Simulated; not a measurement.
All numbers below come from DFT PBE, scalar-relativistic, plane waves, PAW. All cells share a 420 eV cutoff and Γ-centred k meshes spaced about 0.3 Å⁻¹ or finer (0.25 for metals, 2π included). Collinear spin where magnetic atoms keep a moment.

Relaxed structures of VCrO₄, with energies over the first row. Coordination counts O atoms around Cr and V (those within 1.25 times the shortest such distance or 1.15 times the sum of covalent radii).

```json
{"#": "1", "form": "Cmmm", "sites": "V 2a; Cr 2c; O 4j, 4g", "V (Å³/atom)": "9.8", "coordination": "V 6, Cr 6", "ΔE (meV/atom)": "0", "moments": "ferromagnetic moments up to 1.9 μB"}
{"#": "2", "form": "P-43m", "sites": "V 1a; Cr 1b; O 4e", "V (Å³/atom)": "11.8", "coordination": "V 4, Cr 4", "ΔE (meV/atom)": "201", "moments": "ferromagnetic moments up to 1.8 μB"}
```

A further structure, relaxed alike (ferromagnetic moments up to 2.0 μB):

```
V Cr O
1.0
     5.84561    0.00000    0.00000
    -2.92280    5.06245    0.00000
     0.00000    0.00000    5.90800
V Cr O
1 1 4
Direct
  0.00000 0.00000 0.64682
  0.00000 0.00000 0.25651
  0.75765 0.00000 0.47457
  0.00000 0.75765 0.47457
  0.24235 0.24235 0.47457
  0.00000 0.00000 0.94913
```

Question: Place it among the others.

Answer: It is the highest, 527 meV/atom above row 1, with space group P31m (No. 157) and 29.1 Å³/atom. Counting O atoms around Cr and V, this cell has V 4, Cr 4 and row 1 has V 6, Cr 6. Around V lie 4 O at 1.74–1.79 Å and 1 Cr at 2.31 Å; Cr is surrounded by 4 O at 1.82–1.91 Å and 1 V at 2.31 Å; O on a site of symmetry m is surrounded by 1 V at 1.74 Å and 1 Cr at 1.91 Å; O on a site of symmetry 3m is surrounded by 1 V at 1.79 Å and 1 Cr at 1.82 Å.

Weakly bound directions are ill-defined at this level, which has no dispersion term (P31m), and this can change margins and order among such cells. In such compounds of Cr and V a zero gap at this level may well be an artefact, since no Hubbard U is applied. The magnetic state reached may not be the lowest. With atoms moved at random, row 1 (by 8 meV/atom) fell into a lower structure. Row 2 and the further cell had no clear such test and can be saddle points. The part of the Crystallography Open Database at hand lists VCrO4 in space groups No. 12, 63; no cell shown has one of them. Some candidate types were left out of the draw beforehand, so a known form may be missing.

Wall times, where recorded: PBE cell relaxation (3 runs, 6 atoms), 78 s to 2.5 min each on one thread; PBE phonon run, 5.1 min on 3 threads. They ran on Arm Neoverse V2. Launch command of the longest: `dft run input.yaml --threads 3 --pin off --max-ram 7680MiB --backend cpu --events-out ev --progress --plain --runs-dir out`. The times give a sense of scale, and aren't a controlled comparison. The hosts were shared with other jobs. The program was a development build.
